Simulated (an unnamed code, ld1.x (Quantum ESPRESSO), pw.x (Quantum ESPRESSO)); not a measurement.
## iridium: does the TM potential hold in the solid?

iridium (Ir), norm-conserving Troullier–Martins (Kleinman–Bylander form), made with ld1.x (Quantum ESPRESSO) 7.5 (PBE, scalar-relativistic). Core [Xe] 4f14, reference 5d7 6s2 6p0. Waves: 6p (bound, empty): rc 2.35 bohr; 5d (bound): rc 2.00 bohr; 5f channel at 0.1 Ry: rc 1.85 bohr; 6s (bound): rc 2.20 bohr. Local part: the s channel. Core correction: none.

Atomic tests: cutoffs needed: 40 Ry and 45 Ry (the cutoffs (Ry, on a coarse ladder) from which the occupation-weighted sum of valence levels, in a spherical-Bessel basis at the reference potential, stays within 10 and 1 mRy of its value at 400 Ry); ghost test: no extra level below or beside the all-electron valence levels (p, d, f, s tested) (spherical-Bessel basis up to 400 Ry, 20 bohr box); largest excitation error: -78 meV (all-electron minus pseudo) for 5d8 6s0 6p0, out of 7 test configurations.

Crystal test: diamond Ir in pw.x 7.5, no spin, 8³ k-points, Fermi–Dirac smearing 0.01 Ry, cutoffs 55/220 Ry. The reference is all-electron LAPW (unnamed code) with the same functional, mesh and smearing; V0 and B0 come from Birch–Murnaghan fits to the pressures at five volumes. Errors are pseudo minus all-electron; Δ is the rms difference of the E(V) curves that follow from these fits, minima aligned, over ±6 % about the mean V0. Mesh and smearing are coarse, so the numbers serve the comparison and aren't converged zero-temperature values; the lattice is a test structure that the element need not adopt.

```tsv
V (Å³/atom)	P all-electron (GPa)	P pseudo (GPa)
20.480	11.23	12.87
21.019	5.43	7.05
21.558	0.45	2.02
22.097	-3.84	-2.33
22.636	-7.51	-6.07
```

All-electron: a0 = 5.571 Å (V0 = 21.61 Å³/atom), B0 = 182.3 GPa.

Pseudopotential: mean pressure error (GPa): +1.55; a0 (Å): 5.587; a0 error (%): +0.29; B0 error (%): -3.0; Δ (meV/atom): 7.3.

At the middle volume, how do free energy and pressure move when the wave cutoff is lowered (ecutrho kept at four times it)?

| cutoff (Ry) | shift of F (meV/atom) | shift of P (GPa) |
| --- | --- | --- |
| 25 | +3735.8 | -115.68 |
| 33 | +443.6 | -21.79 |
| 44 | +7.3 | -0.40 |

The run at the middle volume (29 k-points, 8 iterations) took about 16 s on one core of a shared host (Neoverse-V1, 32 threads, 247 GiB, load 46).
